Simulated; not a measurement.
SnTe: settings compared

The input file (plane waves):

```yaml
crystal:
  lattice:
    - [0.0, 3.195966, 3.195966]
    - [3.195966, 0.0, 3.195966]
    - [3.195966, 3.195966, 0.0]
  atoms:
    - { symbol: Sn, position: [0.0, 0.0, 0.0] }
    - { symbol: Te, position: [0.5, 0.5, 0.5] }
  symmetry: { tolerance: 0.0003 }
kpoints:
  mp_grid: { grid: [5, 5, 5], shift: [0, 0, 0] }
magnetization:
  spin_polarized: false
scf:
  occupations: { method: fermi_dirac }
hamiltonian:
  pseudopotentials: { kind: paw }
  xc: r2scan
basis:
  ecutwfc: 500
output:
  forces: true
  stress: true
  eigenvalues: true
relax:
  max_steps: 40
  cell: {}
```

The command:

```bash
dft run input.yaml --threads 1 --pin off --max-ram 2560MiB --backend cpu --events-out ev --progress --plain --runs-dir out
```

Origin of the cell: a known structure type with other elements, at an estimated volume, so it need not be a known compound.

The smearing width isn't typed, so it takes its default of 0.1 eV.

Output of this run (shortened):

```
SCF iter   1: F=—  HF=-13033.976239 eV  Δρ=3.39e-3  dr2=4.99e-3  dr2_τ=5.34e-4
SCF iter   2: F=—  HF=-13033.982822 eV  Δρ=1.22e-3  dr2=6.93e-4  dr2_τ=2.73e-5
SCF iter   3: F=—  HF=-13033.983046 eV  Δρ=4.00e-4  dr2=4.80e-5  dr2_τ=3.34e-6
SCF iter   4: F=—  HF=-13033.983053 eV  Δρ=1.04e-4  dr2=2.60e-6  dr2_τ=9.40e-8
SCF iter   5: F=—  HF=-13033.983055 eV  Δρ=2.42e-5  dr2=9.27e-7  dr2_τ=2.83e-9
SCF iter   6: F=-13033.983055 eV  HF=-13033.983055 eV  Δρ=7.40e-6  dr2=4.19e-8  dr2_τ=4.13e-10
relax step   1: F+E_penalty+E_count = -13033.983055 eV  Δ(F+E_penalty+E_count) = +0.000e0 eV  max|allowed force component| = 0.0 eV/Å  Δτ_max = 0.0000 Å  P = -0.378 GPa  Ω = 65.288 Å³  (6 SCF […]
relax step   2: F+E_penalty+E_count = -13033.983746 eV  Δ(F+E_penalty+E_count) = -6.912e-4 eV  max|allowed force component| = 0.0 eV/Å  Δτ_max = 0.0000 Å  P = +0.100 GPa  Ω = 64.561 Å³  energ […]
relax step   3: F+E_penalty+E_count = -13033.983782 eV  Δ(F+E_penalty+E_count) = -3.621e-5 eV  max|allowed force component| = 0.0 eV/Å  Δτ_max = 0.0000 Å  P = -0.001 GPa  Ω = 64.712 Å³  energ […]
relax step   4: F+E_penalty+E_count = -13033.983737 eV  Δ(F+E_penalty+E_count) = +4.489e-5 eV  max|allowed force component| = 0.0 eV/Å  Δτ_max = 0.0000 Å  P = -0.002 GPa  Ω = 64.712 Å³  stress off target by 1.60e-3 GPa […]
SCF 4 converged in 4 iterations: F = -13033.983737 eV  dr2 = 6.58e-12
basis re-selected at this cell: Δ(F+E_penalty+E_count) = +4.489e-5 eV, ΔP = -0.001 GPa vs the last step (what re-selecting the basis moved, of the pressure what is left beyond the Pulay corre […]
SCF converged after 4 iterations
Free energy (F): -13033.983737 eV
Harris-Foulkes:  -13033.983737 eV  (|F-HF|=5.46e-12)
Internal energy: -13033.980249 eV  (E = F + TS)
E sigma→0 (E₀):  -13033.981993 eV
Entropy (-TS):   -0.003489 eV (-1.744 meV/atom)
Fermi energy:    9.273044 eV
--- Per-component energies (eV) ---
  E_band       = -388.241888
  E_kinetic    = 364.725547
  E_local      = -2204.712492  (includes V_loc(G=0)·N_el)
  E_nonlocal   = -343.709490
  E_hartree    = 1374.101300
  E_xc         = -490.604409
  E_vxc        = -216.652116  (∫ρ·V_xc dr)
  E_paw        = -8842.071600  (= ΣΔE_a)
  E_vpaw       = -749.483100  (= ΣTr[D̂ρ^β])
  E_aug_tail   = -0.000036  (compensation charges beyond the density's cutoff)
  E_vtau       = 13.387176  (kinetic-family band-sum trace: ∫τ·v_τ [+ j·A + Jᵃ·Aᵃ] dr)
  E_ewald      = -2892.729243
  E_core_change = 1.020175  (= ΣΔE_core)
  E_smearing   = -0.003489  (= −TS)
  Σ components = -13033.983737   (vs F -13033.983737, Δ=0.00e0)
--- Forces (eV/Å), atoms counted from 1 ---
  atom   1  Sn    -0.000000    -0.000000     0.000000
  atom   2  Te     0.000000     0.000000    -0.000000
  max |Σ_I F_I| component: 0.0 eV/Å
--- Stress (GPa, compression-positive) ---
       -0.001595      -0.000000      -0.000000
       -0.000000      -0.001595      -0.000000
       -0.000000      -0.000000      -0.001595
  P = ⅓ Tr σ = -0.0016 GPa (-0.016 kbar)
--- Relaxed structure (3 steps of the walk, 3 accepted, 1 SCFs on fresh bases) ---
  F+E_penalty+E_count = -13033.983737 eV   max|allowed force component| = 0.0 eV/Å   (the final SCF, on the basis selected at the relaxed cell)
  cell:  # Å, volume = 64.7122 Å³
    - [0.0, 3.186535, 3.186535]
    - [3.186535, 0.0, 3.186535]
    - [3.186535, 3.186535, 0.0]
  atoms:
    - { symbol: Sn, position: [0.0, 0.0, 0.0] }
    - { symbol: Te, position: [0.500000, 0.500000, 0.500000] }
```

The same input was run again with these changes:

1. `scf.occupations.method` fermi_dirac → gaussian; `scf.occupations.width` default → 0.2
2. `scf.eigensolver.kind` default → davidson; `basis.precision` default → f64
3. `scf.occupations.method` fermi_dirac → tetrahedron
4. `scf.occupations` { method: fermi_dirac } → default; `scf.max_iter` default → 100

| run | end | SCF iterations | volume (Å³/atom) | max force component (eV/Å) | gap on mesh (eV) | moment (μB) | ΔE(σ→0) (meV/atom) |
| --- | --- | --- | --- | --- | --- | --- | --- |
| base | converged | 21 | 32.36 | 0.000 | 0.94 | – | 0 |
| 1 | converged | 21 | 32.37 | 0.000 | 0.94 | – | -0.56 |
| 2 | converged | 22 | 32.36 | 0.000 | 0.94 | – | 0.00 |
| 3 | converged | 30 | 32.37 | 0.000 | 0.94 | – | -0.58 |
| 4 | input refused | 0 | – | – | – | – | – |

Energies are compared only where functional, datasets, charge and starting cell are the same.

Caveats of the base run: no spin-orbit coupling, though heavy elements are present; the relaxation held the start's symmetry, so the end may be a saddle point.

Run 1: wide smearing.
Run 3: forces and stress under tetrahedra may miss the slope of the energy.

Time of the base run: 13 s on 1 thread of Arm Neoverse V1, with other jobs on the host, peak memory 0.52 GiB, from the program's own first density.
